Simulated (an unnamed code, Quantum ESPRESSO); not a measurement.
# graphene, 2 layers, AB stacking in a field-effect set-up, part 2 of 7

How rigid are the bands of graphene, 2 layers, AB stacking under field-effect doping?

Quantum ESPRESSO 7.5; plane-wave DFT, PBE, GBRV ultrasoft pseudopotentials; geometry by the unnamed code with PAW datasets.

So far: Starting point; Relaxation with the unnamed code.

## 3. Ground state: neutral sheet, no gate

The neutral sheet is the reference for densities and bands.

Level of this step: plane-wave DFT, PBE, GBRV ultrasoft pseudopotentials (Quantum ESPRESSO 7.5).

g0.in

```
&control
  prefix = 'g0'
  outdir = './out'
  pseudo_dir = './pseudo'
  calculation = 'scf'
  tprnfor = .true.
  tefield = .true.
  dipfield = .true.
/
&system
  ibrav = 0
  nat = 4
  ntyp = 1
  ecutwfc = 40
  ecutrho = 200
  occupations = 'smearing'
  smearing = 'fd'
  degauss = 0.004
  edir = 3
  emaxpos = 0.217249
  eopreg = 0.01
  eamp = 0.0
  nbnd = 14
/
&electrons
  conv_thr = 1e-07
  mixing_beta = 0.4
  electron_maxstep = 120
  mixing_mode = 'local-TF'
/
ATOMIC_SPECIES
  C   12.0110  c_pbe_v1.2.uspp.F.UPF
CELL_PARAMETERS angstrom
  2.46561854685668 0.00000000000000 -0.00000000000000
  -1.23280927342834 2.13528829761996 -0.00000000000000
  -0.00000000000000 -0.00000000000000 25.30000000000000
ATOMIC_POSITIONS crystal
  C   0.666666666667 0.333333333333 0.433013236617
  C   0.333333333333 0.666666666667 0.432981891891
  C   -0.000000000000 -0.000000000000 0.567018107641
  C   0.666666666667 0.333333333333 0.566986763850
K_POINTS automatic
  18 18 1 0 0 0
```

Run with:

```console
> OMP_NUM_THREADS=1 mpirun -n 4 pw.x -nk 4 -in g0.in > g0.out
```

What it wrote:

```text
Program PWSCF v.7.5 starts
[citation notice left out]

     Parallel version (MPI & OpenMP), running on       4 processor cores
     Number of MPI processes:                 4
     Threads/MPI process:                     1

     MPI processes distributed on     1 nodes
[...]
Current dimensions of program PWSCF are:
     Max number of different atomic species (ntypx) = 10
     Max number of k-points (npk) =  40000
     Max angular momentum in pseudopotentials (lmaxx) =  4
     Presently no symmetry can be used with electric field

     K-points division:     npool     =       4
     Subspace diagonalization in iterative solution of the eigenvalue problem:
     a serial algorithm will be used

     G-vector sticks info
     --------------------
     sticks:   dense  smooth     PW     G-vecs:    dense   smooth      PW
     Sum         301     241     85                43031    30829    6885

     Using Slab Decomposition

     bravais-lattice index     =            0
     lattice parameter (alat)  =       4.6593  a.u.
     unit-cell volume          =     898.8755 (a.u.)^3
     number of atoms/cell      =            4
     number of atomic types    =            1
     number of electrons       =        16.00
     number of Kohn-Sham states=           14
     kinetic-energy cutoff     =      40.0000  Ry
     charge density cutoff     =     200.0000  Ry
     scf convergence threshold =      1.0E-07
     mixing beta               =       0.4000
     number of iterations used =            8  local-TF  mixing
     Exchange-correlation= SLA  PW   PBE  PBE
                           (   1   4   3   4   0   0   0)

     celldm(1)=   4.659344  celldm(2)=   0.000000  celldm(3)=   0.000000
     celldm(4)=   0.000000  celldm(5)=   0.000000  celldm(6)=   0.000000

     crystal axes: (cart. coord. in units of alat)
               a(1) = (   1.000000   0.000000  -0.000000 )
               a(2) = (  -0.500000   0.866025  -0.000000 )
               a(3) = (  -0.000000  -0.000000  10.261117 )

     reciprocal axes: (cart. coord. in units 2 pi/alat)
               b(1) = (  1.000000  0.577350  0.000000 )
               b(2) = (  0.000000  1.154701  0.000000 )
               b(3) = (  0.000000  0.000000  0.097455 )

     PseudoPot. # 1 for C  read from file:
     ./pseudo/c_pbe_v1.2.uspp.F.UPF
     Pseudo is Ultrasoft + core correction, Zval =  4.0
     Generated by new atomic code, or converted to UPF format
     Using radial grid of  721 points,  4 beta functions with:
                l(1) =   0
                l(2) =   0
                l(3) =   1
                l(4) =   1
     Q(r) pseudized with  8 coefficients,  rinner =    1.100   1.100   1.100

     atomic species   valence    mass     pseudopotential
     C                 4.00    12.01100     C ( 1.00)

     No symmetry found

   Cartesian axes

     site n.     atom                  positions (alat units)
         1        C      tau(   1) = (   0.5000000   0.2886751   4.4431994  )
         2        C      tau(   2) = (  -0.0000000   0.5773503   4.4428778  )
         3        C      tau(   3) = (   0.0000000  -0.0000000   5.8182391  )
         4        C      tau(   4) = (   0.5000000   0.2886751   5.8179174  )

     number of k points=   164  Fermi-Dirac smearing, width (Ry)=  0.0040

     Number of k-points >= 100: set verbosity='high' to print them.

     Dense  grid:    43031 G-vectors     FFT dimensions: (  24,  24, 216)

     Smooth grid:    30829 G-vectors     FFT dimensions: (  20,  20, 200)

     Initial potential from superposition of free atoms

     starting charge      15.9998, renormalised to      16.0000

     negative rho (up, down):  5.308E-04 0.000E+00

     Adding external electric field

     Computed dipole along edir(3) :
        Dipole               -0.0000 Ry au,         -0.0000 Debye
        Dipole field         -0.0000 Ry au,

        Potential amp.        0.0000 Ry
        Total length         47.3320 bohr

     Starting wfcs are   16 randomized atomic wfcs

     Self-consistent Calculation

     iteration #  1     ecut=    40.00 Ry     beta= 0.40
     Davidson diagonalization with overlap
     ethr =  1.00E-02,  avg # of iterations =  5.6

     negative rho (up, down):  6.470E-06 0.000E+00

     Adding external electric field

     Computed dipole along edir(3) :
        Dipole               -0.0355 Ry au,         -0.0902 Debye
        Dipole field         -0.0005 Ry au,

        Potential amp.        0.0470 Ry
        Total length         47.3320 bohr

     total energy              =     -46.05047789 Ry
     estimated scf accuracy    <       0.37603660 Ry

     iteration #  2     ecut=    40.00 Ry     beta= 0.40
[...]
negative rho (up, down):  1.145E-07 0.000E+00

[...]
Dipole               -0.1618 Ry au,         -0.4112 Debye
[...]
total energy              =     -45.93459692 Ry
     estimated scf accuracy    <       0.21092221 Ry

     iteration #  3     ecut=    40.00 Ry     beta= 0.40
[...]
Dipole               -0.2104 Ry au,         -0.5347 Debye
[...]
total energy              =     -45.96692217 Ry
     estimated scf accuracy    <       0.01601570 Ry

     iteration #  4     ecut=    40.00 Ry     beta= 0.40
[...]
Dipole               -0.2593 Ry au,         -0.6590 Debye
[...]
total energy              =     -45.96573489 Ry
     estimated scf accuracy    <       0.01870157 Ry

     iteration #  5     ecut=    40.00 Ry     beta= 0.40
[...]
Dipole               -0.3234 Ry au,         -0.8221 Debye
[...]
total energy              =     -45.96390899 Ry
     estimated scf accuracy    <       0.01285881 Ry

[...]
estimated scf accuracy    <       0.01505983 Ry

     iteration #  8     ecut=    40.00 Ry     beta= 0.40
[...]
negative rho (up, down):  5.165E-03 0.000E+00

[...]
Dipole               -0.1882 Ry au,         -0.4782 Debye
[...]
total energy              =     -45.96465962 Ry
     estimated scf accuracy    <       0.00850669 Ry

     iteration #  9     ecut=    40.00 Ry     beta= 0.40
[...]
negative rho (up, down):  6.212E-04 0.000E+00

[...]
Dipole               -0.1227 Ry au,         -0.3119 Debye
[...]
total energy              =     -45.96042293 Ry
     estimated scf accuracy    <       0.00995834 Ry

     iteration # 10     ecut=    40.00 Ry     beta= 0.40
[...]
negative rho (up, down):  1.613E-03 0.000E+00

[...]
Dipole               -0.0582 Ry au,         -0.1480 Debye
[...]
total energy              =     -45.96010732 Ry
     estimated scf accuracy    <       0.00251888 Ry

     iteration # 11     ecut=    40.00 Ry     beta= 0.40
[...]
negative rho (up, down):  1.856E-03 0.000E+00

[...]
Dipole               -0.0434 Ry au,         -0.1103 Debye
[...]
total energy              =     -45.96040243 Ry
     estimated scf accuracy    <       0.00139388 Ry

     iteration # 12     ecut=    40.00 Ry     beta= 0.40
[...]
negative rho (up, down):  3.545E-03 0.000E+00

[...]
Dipole               -0.0433 Ry au,         -0.1101 Debye
[...]
total energy              =     -45.95971378 Ry
     estimated scf accuracy    <       0.00169505 Ry

     iteration # 13     ecut=    40.00 Ry     beta= 0.40
[...]
negative rho (up, down):  2.918E-03 0.000E+00

[...]
Dipole               -0.0169 Ry au,         -0.0430 Debye
[...]
total energy              =     -45.95992653 Ry
     estimated scf accuracy    <       0.00018243 Ry

     iteration # 14     ecut=    40.00 Ry     beta= 0.40
[...]
negative rho (up, down):  2.647E-03 0.000E+00

[...]
Dipole               -0.0072 Ry au,         -0.0183 Debye
[...]
total energy              =     -45.95991306 Ry
     estimated scf accuracy    <       0.00019063 Ry

     iteration # 15     ecut=    40.00 Ry     beta= 0.40
[...]
c_bands:  1 eigenvalues not converged
     c_bands:  1 eigenvalues not converged
[...]
negative rho (up, down):  1.791E-03 0.000E+00

[...]
Dipole               -0.0058 Ry au,         -0.0147 Debye
[...]
total energy              =     -45.95992685 Ry
     estimated scf accuracy    <       0.00003109 Ry

     iteration # 16     ecut=    40.00 Ry     beta= 0.40
[...]
negative rho (up, down):  9.613E-04 0.000E+00

[...]
Dipole               -0.0007 Ry au,         -0.0018 Debye
[...]
total energy              =     -45.95992244 Ry
     estimated scf accuracy    <       0.00002618 Ry

     iteration # 17     ecut=    40.00 Ry     beta= 0.40
[...]
negative rho (up, down):  5.761E-04 0.000E+00

[...]
Dipole                0.0008 Ry au,          0.0019 Debye
[...]
total energy              =     -45.95992033 Ry
     estimated scf accuracy    <       0.00001752 Ry

     iteration # 18     ecut=    40.00 Ry     beta= 0.40
[...]
negative rho (up, down):  1.960E-04 0.000E+00

[...]
Dipole                0.0013 Ry au,          0.0034 Debye
[...]
total energy              =     -45.95991619 Ry
     estimated scf accuracy    <       0.00000829 Ry

     iteration # 19     ecut=    40.00 Ry     beta= 0.40
[...]
negative rho (up, down):  1.831E-04 0.000E+00

[...]
Dipole                0.0014 Ry au,          0.0037 Debye
[...]
total energy              =     -45.95991845 Ry
     estimated scf accuracy    <       0.00000272 Ry

     iteration # 20     ecut=    40.00 Ry     beta= 0.40
[...]
negative rho (up, down):  1.884E-04 0.000E+00

[...]
Dipole               -0.0001 Ry au,         -0.0003 Debye
[...]
total energy              =     -45.95991900 Ry
     estimated scf accuracy    <       0.00000044 Ry

     iteration # 21     ecut=    40.00 Ry     beta= 0.40
[...]
negative rho (up, down):  1.842E-04 0.000E+00

[...]
Dipole                0.0005 Ry au,          0.0013 Debye
[...]
End of self-consistent calculation

     Number of k-points >= 100: set verbosity='high' to print the bands.

     the Fermi energy is    -1.2927 ev

!    total energy              =     -45.95991903 Ry
     estimated scf accuracy    <       0.00000008 Ry
     smearing contrib. (-TS)   =      -0.00007048 Ry
     internal energy E=F+TS    =     -45.95984855 Ry

     The total energy is F=E-TS. E is the sum of the following terms:
     one-electron contribution =    -799.63319082 Ry
     hartree contribution      =     402.88684543 Ry
     xc contribution           =     -14.53995420 Ry
     ewald contribution        =     365.32645104 Ry
     electric field correction =       0.00000000 Ry

     convergence has been achieved in  21 iterations

     negative rho (up, down):  1.842E-04 0.000E+00

     Forces acting on atoms (cartesian axes, Ry/au):

     atom    1 type  1   force =    -0.00000009    0.00000005   -0.00216008
     atom    2 type  1   force =     0.00000007    0.00000000   -0.00176575
     atom    3 type  1   force =    -0.00000006   -0.00000001    0.00176548
     atom    4 type  1   force =     0.00000008   -0.00000005    0.00216035

     Total force =     0.003946     Total SCF correction =     0.000712
     SCF correction compared to forces is large: reduce conv_thr to get better values

[...]
=------------------------------------------------------------------------------=
   JOB DONE.
=------------------------------------------------------------------------------=
[key lines of the parts left out:]
Dipole field          0.0000 Ry au,
```

This step gave:

- free energy: -625.3166 eV
- energy at zero smearing: -625.3161 eV
- Fermi energy: -1.293 eV
- dipole along the normal: 2.71e-4 e·Å
- valence top, on the run's zero: -1.293 eV
- conduction bottom, on the run's zero: -1.292 eV
- gap by band count: 0.001100 eV

By band count these two levels touch or overlap: there is no gap, and they are no band edges.

The run needed 21 iterations to bring the estimated error under 1e-07 Ry.

## 4. Density by pp.x

The density shows how far the electrons spill into the vacuum.

g0.rho.in

```
&inputpp
  prefix = 'g0'
  outdir = './out'
  filplot = 'g0.rho.dat'
  plot_num = 0
/
```

Run with:

```console
> OMP_NUM_THREADS=1 mpirun -n 4 pp.x -in g0.rho.in > g0.rho.out
```

What it wrote:

```text
[banner, memory and clock lines left out]
Program POST-PROC v.7.5 starts

          URL

     ./out/g0.save/

     IMPORTANT: XC functional enforced from input :
     Exchange-correlation= PBE
                           (   1   4   3   4   0   0   0)
     Any further DFT definition will be discarded
     Please, verify this is what you really want

     negative rho (up, down):  1.842E-04 0.000E+00

     Adding external electric field

     Computed dipole along edir(3) :
        Dipole                0.0005 Ry au,          0.0013 Debye
        Dipole field          0.0000 Ry au,

        Potential amp.       -0.0007 Ry
        Total length         47.3320 bohr

     Calling punch_plot, plot_num =   0
     Writing data to file  g0.rho.dat
     Message from routine chdens:
     namelist plot not found or invalid, exiting
```

Numbers from this step:

| Quantity | Value |
| --- | --- |
| electrons by integration | 16.00 e |

Mean over planes. Valence density, planar mean against z:

```csv
z (Å),"valence density, planar mean (e/Å³)"
7,4.7e-6
8,1.8e-4
9,0.00581
10,0.184
11,1.24
12,0.137
13,0.0520
14,0.957
15,0.462
16,0.0167
17,5.1e-4
18,1.5e-5
```

Valence density in the ca plane at fractional y = 0.333, with atoms of C within 0.2 Å of it. It is the smooth field of the valence electrons, not physical close to the nuclei.

Values in e/Å³, 5 rows by 16 columns, each cell a mean:
```
0.0 0.0 0.0 0.0 0.0 0.0 0.1 1.2 0.7 0.1 0.6 1.3 0.1 0.0 0.0 0.0
0.0 0.0 0.0 0.0 0.0 0.0 0.1 1.1 0.8 0.1 0.7 1.3 0.2 0.0 0.0 0.0
0.0 0.0 0.0 0.0 0.0 0.0 0.1 1.1 0.7 0.1 0.5 1.3 0.1 0.0 0.0 0.0
0.0 0.0 0.0 0.0 0.0 0.0 0.1 0.7 0.4 0.0 0.3 0.7 0.1 0.0 0.0 0.0
0.0 0.0 0.0 0.0 0.0 0.0 0.1 0.7 0.4 0.0 0.3 0.8 0.1 0.0 0.0 0.0
```
Columns run along c (16.0 Å, from fractional 0.13 to 0.76 of the cell), rows up along a (2.5 Å). Atoms in or near the plane, at fractional coordinates: C at (0.43, 0.67), C at (0.57, 0.67).

## 5. Potential by pp.x

The neutral sheet's potential is written as the reference.

g0.pot.in

```
&inputpp
  prefix = 'g0'
  outdir = './out'
  filplot = 'g0.pot.dat'
  plot_num = 11
/
```

Run with:

```console
> OMP_NUM_THREADS=1 mpirun -n 4 pp.x -in g0.pot.in > g0.pot.out
```

(Continued in part 3 of 7.)

[Logs are printed without paths, hosts, clocks, repeated set-up lines and the standing remarks that a program may print on its own settings, such as how far it seeks lower states.]

[Hosts, paths, dates, database ids (printed as entryN), source tags and the programs' standing remarks are cut or masked in the printed files.]

[Maps of the electrostatic potential energy from the unnamed code leave out the sawtooth potential of an applied field or a dipole correction, so their vacuum need not be flat; planar profiles and work functions include it.]
